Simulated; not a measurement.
**Structures of AlZn$_{2}$: which is lowest?**

Plane-wave DFT with scalar-relativistic PAW potentials, cutoff 420 eV, Γ-centred meshes chosen by cell and gap, Gaussian smearing with energies taken to zero width. Every cell was relaxed (cell and atoms) in a run of its own, within the symmetry of its start. Functional: PBE.

Relaxed structures (starts from databases or built by putting these elements on another compound's sites):
A. P4/mmm, 3 atoms in the computed cell, a = 4.336 Å, c = 2.976 Å; sites (symmetry × multiplicity) Al 4/mmm × 1, Zn mmm. × 2; start: built
B. Fd-3m, 6 atoms in the computed cell, a = 7.289 Å; sites (symmetry × multiplicity) Al -43m × 8, Zn .-3m × 16; start: built

Question: Rank them by energy. Could pressure change the order?

Answer:
| structure | group | E − E(lowest) (meV/atom) | V (Å³/atom) | gap on mesh (eV) |
| --- | --- | --- | --- | --- |
| B | Fd-3m | 0.0 | 16.13 | 0.00 |
| A | P4/mmm | 44 | 18.65 | 0.00 |

B is lowest, 44 meV/atom under A. The lowest is also the densest of these, so pressure wouldn't bring one of the others in at first order. Other structures may lie lower than all of these, and vibrations aren't counted.

Of two timed runs behind this (PBE cell relaxation; inputs of 3 to 6 atoms), the shorter took 45 s of wall time and the longer 1.9 min, on one thread of Arm Neoverse V1. Launch command: `dft run input.yaml --threads 1 --pin off --max-ram 2560MiB --backend cpu --events-out ev --progress --plain --runs-dir out`. The hosts were shared, and the program was a development build.
